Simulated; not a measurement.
# NaH₂Pd₃: from a trial structure to a relaxed crystal

All numbers below come from an electronic-structure code, DFT PBE, scalar-relativistic, plane waves, PAW. Cutoff 420 eV, Γ-centred k mesh, Gaussian smearing, no spin polarisation in the final step.

NaH₂Pd₃ was placed on the MAX phase (312) structure type (P6_3/mmc, No. 194), with Na in place of Si, H in place of C, Pd in place of Ti, at a guessed volume.

```xyz
12
Lattice="3.0098 0.0000 0.0000 -1.5049 2.6065 0.0000 0.0000 0.0000 17.3527" Properties=species:S:1:pos:R:3 pbc="T T T"
Na    0.0000    0.0000    4.3382
Na    0.0000    0.0000   13.0145
H     0.0000    1.7377   16.1033
H     1.5049    0.8688    7.4270
H     1.5049    0.8688    1.2494
H     0.0000    1.7377    9.9257
Pd    0.0000    0.0000    8.6763
Pd    0.0000    0.0000    0.0000
Pd    0.0000    1.7377    6.3337
Pd    1.5049    0.8688   15.0101
Pd    1.5049    0.8688   11.0190
Pd    0.0000    1.7377    2.3426
```

Cell and atoms relax at zero pressure; the relaxation can't lower the symmetry of the start. After a coarse first stage the cell is made exact in the group found at 0.06 Å.

The zero of energy is the elements' standard structures at the same level (H₂ as a molecule); no fitted shifts are applied.

Question: Describe the relaxed structure.

Answer: It keeps P6_3/mmc (No. 194). The result has the site pattern of a MAX phase (312) structure. Conventional cell: a = 2.999 Å, c = 19.009 Å. Around Na lie 6 Na at 3.00 Å and 6 Pd at 3.02 Å (next H at 3.45 Å); around H lie 3 Pd at 1.81 Å; Pd on Wyckoff site a (2 atoms of the primitive cell) has 6 H at 2.47 Å (next Pd at 2.86 Å); around Pd on Wyckoff site f (4 atoms of the primitive cell) lie 3 H at 1.81 Å.

```xyz
12
Lattice="2.9990 0.0000 0.0000 -1.4995 2.5972 0.0000 0.0000 0.0000 19.0092" Properties=species:S:1:pos:R:3 pbc="T T T"
Na    0.0000    0.0000    4.7523
Na    0.0000    0.0000   14.2569
H     0.0000    1.7315   17.2457
H     1.4995    0.8657    7.7411
H     1.4995    0.8657    1.7635
H     0.0000    1.7315   11.2681
Pd    0.0000    0.0000    9.5046
Pd    0.0000    0.0000    0.0000
Pd    0.0000    1.7315    7.2280
Pd    1.4995    0.8657   16.7326
Pd    1.4995    0.8657   11.7812
Pd    0.0000    1.7315    2.2766
```

Question: What are its volume, energy, density and gap?

Answer: The volume per atom is 12.34 Å³, the density is 7.72 g/cm³ and the energy over the elements is -0.08 eV/atom. The gap on the 12×12×2 mesh is 0 eV (a metal).

The final run used a 12×12×2 mesh on its 12-atom cell and 0.10 eV smearing. For metals, differences of a few meV/atom aren't resolved. A structure relaxed within its symmetry needn't be a true minimum.

Cost: 3 runs of about 5.4 core-minutes in all, on Arm Neoverse V2 (shared hosts).